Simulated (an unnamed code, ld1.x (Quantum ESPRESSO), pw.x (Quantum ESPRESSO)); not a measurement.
# What a changed setting does to a pw.x run (diamond P)

Potential: norm-conserving RRKJ (Kleinman–Bylander form), ld1.x (Quantum ESPRESSO) 7.5, PBE; core [Ne], reference 3s2 3p3; waves: 3s (bound): rc 1.65 bohr; 3p (bound): rc 1.65 bohr; 3d channel at 0.15 Ry: rc 1.75 bohr; local part: all-electron potential smoothed inside 1.25 bohr (lloc = -2); core correction: none; rho0 0.01.

The reference run (k-mesh 8³, cutoffs 70/280 Ry, Fermi–Dirac 0.01 Ry, mixing_beta 0.4, conv_thr 1e-9, no spin) gives -0.41 GPa at 20.949 Å³/atom, where all-electron LAPW gives -0.21 GPa. This run, with its own iteration cap, changes k-mesh points per axis to 1, a wrong or extreme entry chosen on purpose.

```
&control
  calculation='scf', prefix='x', pseudo_dir='./', outdir='./tmp', tstress=.true., disk_io='none'
/
&system
  ibrav=0, nat=2, ntyp=1, ecutwfc=70, ecutrho=280, nbnd=12,
  occupations='smearing', smearing='fd', degauss=0.01
/
&electrons
  conv_thr=1e-09, mixing_beta=0.4, electron_maxstep=70
/
ATOMIC_SPECIES
P 1.0 P.UPF
CELL_PARAMETERS angstrom
  0.00000000 2.75668895 2.75668895
  2.75668895 0.00000000 2.75668895
  2.75668895 2.75668895 0.00000000
ATOMIC_POSITIONS crystal
P 0.0000 0.0000 0.0000
P 0.2500 0.2500 0.2500
K_POINTS automatic
1 1 1 0 0 0
```

```bash
pw.x < P.scf.in > P.scf.out
```

Question: How does the run end?

Answer: It converges in 7 iterations; the free energy moves by +5.88 eV/atom and the pressure by +81.29 GPa. The result is not a property of the crystal.

```
Message from routine setup:
     using ibrav=0 with symmetry is DISCOURAGED, use correct ibrav instead
     lattice parameter (alat)  =       7.3672  a.u.
     unit-cell volume          =     282.7417 (a.u.)^3
     number of electrons       =        10.00
     number of Kohn-Sham states=           12
     kinetic-energy cutoff     =      70.0000  Ry
     charge density cutoff     =     280.0000  Ry
     scf convergence threshold =      1.0E-09
     Exchange-correlation= PBE
     number of k points=     1  Fermi-Dirac smearing, width (Ry)=  0.0100
     iteration #  1     ecut=    70.00 Ry     beta= 0.40
     total energy              =     -25.45986876 Ry
     estimated scf accuracy    <       0.27725139 Ry
     iteration #  2     ecut=    70.00 Ry     beta= 0.40
     total energy              =     -25.43348325 Ry
     estimated scf accuracy    <       0.07822324 Ry
     iteration #  3     ecut=    70.00 Ry     beta= 0.40
     total energy              =     -25.43920133 Ry
     estimated scf accuracy    <       0.00043190 Ry
     iteration #  4     ecut=    70.00 Ry     beta= 0.40
     total energy              =     -25.43929801 Ry
     estimated scf accuracy    <       0.00008304 Ry
     iteration #  5     ecut=    70.00 Ry     beta= 0.40
     total energy              =     -25.43930472 Ry
     estimated scf accuracy    <       0.00000059 Ry
     iteration #  6     ecut=    70.00 Ry     beta= 0.40
     total energy              =     -25.43930526 Ry
     estimated scf accuracy    <       0.00000008 Ry
     iteration #  7     ecut=    70.00 Ry     beta= 0.40
     the Fermi energy is     6.5785 ev
!    total energy              =     -25.43930527 Ry
     estimated scf accuracy    <          9.0E-10 Ry
     smearing contrib. (-TS)   =      -0.00007992 Ry
     The total energy is F=E-TS. E is the sum of the following terms:
     one-electron contribution =       3.73152171 Ry
     hartree contribution      =       3.71100608 Ry
     xc contribution           =      -7.03035300 Ry
     ewald contribution        =     -25.85140014 Ry
     convergence has been achieved in   7 iterations
          total   stress  (Ry/bohr**3)                   (kbar)     P=      808.77
     Message from routine punch:
     Nothing written, as per user request (disk_io='none')
```

The run took about 0.6 s on one core of a shared host (Neoverse-V2, 96 threads, 742 GiB, load 32).
